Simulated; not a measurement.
# EuS, relaxed from a wurtzite start to space group P6_3/mmc (read at 0.02 Å)

The computed numbers are results of PBE+U (U_eff = 6 eV on Eu 4f), scalar-relativistic (collinear spin) in a plane-wave PAW code at 420 eV, Γ-centred 6×6×4 mesh, 0.05 eV Gaussian smearing. The datasets are the program's generated set soft_2.

```xyz
4
Lattice="5.0359 0.0000 0.0000 -2.5180 4.3613 0.0000 0.0000 0.0000 5.9426" Properties=species:S:1:pos:R:3 pbc="T T T"
Eu    2.5180    1.4538    0.3719
Eu    0.0000    2.9075    3.3433
S     2.5180    1.4538    3.3434
S     0.0000    2.9075    0.3721
```

This is a trial structure: such lanthanide and actinide compounds mostly take the rock-salt structure.

Magnetic state: ferromagnetic, site spin moments Eu 6.86; S -0.06 μB.

The geometry was relaxed with PBE+U and stays fixed; the gap of the first row includes a band path, the others are on their meshes. A negative pressure means that the level wants a smaller cell.

```csv
level,k-mesh,gap (eV),P (GPa),largest spin moment (μB),f electrons (Löwdin)
PBE+U (U_eff = 6 eV on Eu 4f),6×6×4,1.29,0.0,6.86,7.00
```

One more run on this cell gave a gap of 1.60 eV, a pressure of -0.2 GPa, a largest spin moment of 6.89 μB. Which level was it?
A. PBE+U (U_eff = 7 eV on Eu 4f) (6×6×4)
B. HSE06 (4×4×4)
C. PBE+U (U_eff = 2 eV on Eu 4f) (6×6×4)
D. PBE+U (U_eff = 6 eV on Eu 4f) with spin–orbit coupling, moments started along [001] (6×6×4)

B.

One more run on this cell gave a gap of 1.48 eV, a pressure of 0.1 GPa, a largest spin moment of 6.86 μB. Which level was it?
A. PBE+U (U_eff = 7 eV on Eu 4f) (6×6×4)
B. PBE+U (U_eff = 2 eV on Eu 4f) (6×6×4)
C. PBE+U (U_eff = 6 eV on Eu 4f) with spin–orbit coupling, moments started along [001] (6×6×4)
D. HSE06 (4×4×4)

A.

The levels offered and not asked for:
```
                                                                              level  k-mesh  gap (eV)  P (GPa)  largest spin moment (μB)  f electrons (Löwdin)
                                                      PBE+U (U_eff = 2 eV on Eu 4f)   6×6×4      0.14     -0.9                      6.82                  6.97
PBE+U (U_eff = 6 eV on Eu 4f) with spin–orbit coupling, moments started along [001]   6×6×4      1.26     -0.1                      6.49                  6.99
```

**Why the levels differ.**

To first order a pressure P at this geometry moves the equilibrium volume by ΔV/V ≈ P/B0, with B0 = 39 GPa from PBE+U's equation of state: PBE+U (U_eff = 7 eV on Eu 4f) 0.14/38.6 = +0.4 %, about 32.7 Å³/atom; PBE+U (U_eff = 2 eV on Eu 4f) −0.89/38.6 = −2.3 %, about 31.9 Å³/atom; HSE06 −0.20/38.6 = −0.5 %, about 32.5 Å³/atom (from 32.63). These are estimates, not relaxations.

From U = 2 to 7 eV on Eu the pressure goes from -0.9 to 0.1 GPa, the gap on the mesh from 0.14 eV (close to the smearing width) to 1.48 eV, and the largest spin moment goes from 6.82 to 6.86 μB. A larger U localises the open shell and takes it out of the bonding, so the cell wants to grow. The gap grows by 0.27 eV for each eV of U; well under 1, since only one edge, or a mixed state, feels U.

Site moments are integrated over atomic spheres, and over Gaussian weights of 0.5 Å with spin–orbit coupling, which catches less, so rows with and without it don't compare exactly; the coupling itself also lowers spin moments.

The run wasn't fully tested for a lower electronic state.

Gaps under 0.15 eV aren't resolved from a metal at this smearing.

The hybrid's mesh is coarser. The hybrid's pressure is less tightly converged. Pressures are a third of the stress tensor's trace.

Cost: 12 of the runs behind this (inputs of 4 atoms) took 7.6 to 99 s of wall time each (median 22 s), on 2 threads of Intel Xeon Platinum 8488C (Sapphire Rapids). Among them: PBE+U single point (2 runs), 7.6 to 7.7 s each; PBE+U fixed-volume relaxation (7 runs), 13 to 36 s each; PBE+U single point with spin-orbit coupling, 39 s; HSE06 single point, 99 s. Launch command: `dft run input.yaml --threads 2 --pin off --max-ram 2662MiB --backend cpu --events-out ev --progress --plain --runs-dir out`. This isn't a like-for-like benchmark. The hosts were shared, so the times are rough. The program was a development build.
